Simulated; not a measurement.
## Structure search for Y₂BN₃

Theory: DFT PBE, scalar-relativistic, plane waves, PAW. All cells share a 420 eV cutoff and Γ-centred k meshes spaced at most about 0.3 Å⁻¹ (about 0.25 or finer for metals, 2π included). No spin polarisation.

The zero of energy is the elements' standard structures at the same level (N₂ as a molecule); no fitted shifts are applied.

Temperature and zero-point effects are left out. The comparison covers the computed candidates alone. For metals, differences of a few meV/atom aren't resolved. Kohn–Sham gaps at this level usually fall short of measured ones.

Invented guesses were relaxed alike, and ends that match in structure were merged. ΔE counts from the first row. Coordination counts N atoms around B and Y (those within 1.25 times the shortest such distance or 1.15 times the sum of covalent radii; a plus sign parts nearer from farther groups; a slash parts the counts of unlike sites). The ends were matched against large subsets of the Crystallography Open Database and the Materials Project, so a missing match doesn't prove that a structure is unreported.

```csv
#,reached from,type and space group,atoms,Å³/atom,coordination,ΔE (meV/atom),gap on mesh (eV),in databases
1,NaCu3Te2 type (R-3m),R-3m (No. 166),6,14.3,"Y 6, B 2",0,1.57,no match
2,Ce2In3Cu type (Pmm2),Pmm2 (No. 25),6,12.1,"Y 6/4+4, B 1+2",575,0.00,no match
3,random cell,R3m (No. 160),6,15.3,"Y 3+3/9, B 3",576,0.00,no match
```

The lowest: Space group R-3m (No. 166), trigonal, a = 3.556 Å, c = 23.560 Å. Y is surrounded by 6 N at 2.36–2.49 Å; around B lie 2 N at 1.34 Å; N on a site of symmetry -3m is surrounded by 6 Y at 2.49 Å; around N on a site of symmetry 3m lie 1 B at 1.34 Å and 3 Y at 2.36 Å. Its energy over the elements is −1.460 eV/atom. A negative formation energy is needed for stability but isn't enough: competing phases decide. An observed structure of this formula, if there is one, may be missing.

```yaml
crystal:
  lattice:
    - [1.77791, 1.02648, 7.85345]
    - [-1.77791, 1.02648, 7.85345]
    - [0.00000, -2.05296, 7.85345]
  atoms:
    - { symbol: Y, position: [0.72678, 0.72678, 0.72678] }
    - { symbol: Y, position: [0.27322, 0.27322, 0.27322] }
    - { symbol: B, position: [0.50000, 0.50000, 0.50000] }
    - { symbol: N, position: [0.00000, 0.00000, 0.00000] }
    - { symbol: N, position: [0.44310, 0.44310, 0.44310] }
    - { symbol: N, position: [0.55690, 0.55690, 0.55690] }
```

The second: Space group Pmm2 (No. 25), orthorhombic, a = 2.921 Å, b = 3.137 Å, c = 7.903 Å. Y on its first site is surrounded by 4 N at 2.44 Å, 4 N at 2.77 Å, 2 Y at 2.92 Å and 2 B at 2.96 Å; Y on its second site has 4 N at 2.32 Å and 2 N at 2.48 Å; around B lie 1 N at 1.43 Å, 2 N at 1.65 Å, 2 B at 2.92 Å and 2 Y at 2.96 Å; N on its first site is surrounded by 6 Y at 2.44–2.48 Å, 3 N at 2.91–2.92 Å and 4 N at 3.14–3.16 Å; 2 more sites not described. Counting N atoms around B and Y, the first has Y 6, B 2 and the second has Y 6/4+4, B 1+2. Cells relaxed within their symmetry can be saddle points.

```yaml
crystal:
  lattice:
    - [2.92136, 0.00000, 0.00000]
    - [0.00000, 3.13730, 0.00000]
    - [0.00000, 0.00000, 7.90328]
  atoms:
    - { symbol: Y, position: [0.50000, 0.00000, 0.00026] }
    - { symbol: Y, position: [0.00000, 0.00000, 0.39047] }
    - { symbol: B, position: [0.50000, 0.50000, 0.68257] }
    - { symbol: N, position: [0.00000, 0.50000, 0.14672] }
    - { symbol: N, position: [0.00000, 0.50000, 0.77835] }
    - { symbol: N, position: [0.50000, 0.50000, 0.50164] }
```

Some structure types and database cells were kept out of the candidates from the start, so a known form may be missing.
